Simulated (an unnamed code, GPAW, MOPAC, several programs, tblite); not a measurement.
## Many methods on one cell: TiOTe (Janus 1T monolayer)

A free-standing Janus 1T monolayer of TiOTe, relaxed with r2SCAN in the unnamed code, was computed with several methods. The sheet's in-plane cell has a = 3.326 Å, b = 3.326 Å (γ = 120.0°), and its outermost atoms lie 2.64 Å apart along the normal. Ti has 3 O at 2.02 Å and 3 Te at 2.77 Å; O has 3 Ti at 2.02 Å; Te has 3 Ti at 2.77 Å. These are computed values for a spin-unpolarised cell that may be hypothetical; none is a measurement.

```yaml
crystal:
  lattice:
    - [3.32596, 0.00000, 0.00000]
    - [-1.66298, 2.88037, 0.00000]
    - [0.00000, 0.00000, 29.99687]
  atoms:
    - { symbol: Ti, position: [0.00000, 0.00000, 0.31514] }
    - { symbol: O, position: [0.33333, 0.66667, 0.33647] }
    - { symbol: Te, position: [0.66667, 0.33333, 0.24848] }
```
Periodic in the plane only; c spans the vacuum.

Gaps and times are for a single point on this cell. Times are rough, from shared hosts (Arm Neoverse V1), and each method has its own mesh and cell size. PM7 (MOPAC) and PM6 (MOPAC): levels, charges or heat of formation failed a check of plausibility, so no values are given. PM6 (MOPAC), PM7 (MOPAC), GFN1-xTB (tblite), GFN2-xTB (tblite) treat a cluster of cells at its zone centre, which samples few k points: where these miss a band edge, the gap comes out too large for that reason alone. Gaps from k meshes are read at a limited set of points (mesh, symmetry points, PBE's band edges), so each method's own least gap may be somewhat smaller. xTB and the PM methods were fitted mostly to molecules, and can miss a solid's gap by electronvolts. Minimal bases can be far off for gaps. d marks a direct gap, i an indirect one (no mark: not told apart), a dash a value that wasn't computed or didn't pass its checks.

```json
{"method": "GFN1-xTB (tblite)", "kind": "tight binding", "gap (eV)": "0.03", "atoms computed": "27"}
{"method": "GFN2-xTB (tblite)", "kind": "tight binding", "gap (eV)": "0.03", "atoms computed": "27"}
{"method": "PM7 (MOPAC)", "kind": "semi-empirical", "gap (eV)": "–", "atoms computed": "27"}
{"method": "light PBE (260 eV and a coarse mesh)", "kind": "light plane-wave", "gap (eV)": "overlap 0.09", "atoms computed": "3", "processor time": "4.5 s"}
{"method": "PM6 (MOPAC)", "kind": "semi-empirical", "gap (eV)": "–", "atoms computed": "27"}
{"method": "PBE/single zeta (GPAW)", "kind": "small basis", "gap (eV)": "overlap 0.06", "atoms computed": "3"}
{"method": "PBE", "kind": "semilocal", "gap (eV)": "overlap 0.11", "atoms computed": "3", "processor time": "16 s"}
{"method": "r2SCAN", "kind": "semilocal", "gap (eV)": "overlap 0.02", "atoms computed": "3", "processor time": "43 s"}
```

With PBE and r2SCAN the bands overlap or touch, or nearly. Semilocal functionals can close a real gap, so this doesn't show a metal; small gaps of other methods may in turn close between the points read or with spin-orbit coupling, and the solid may be a semimetal.

Spin-orbit coupling is left out, which matters wherever the heavy atoms make up the band edges.
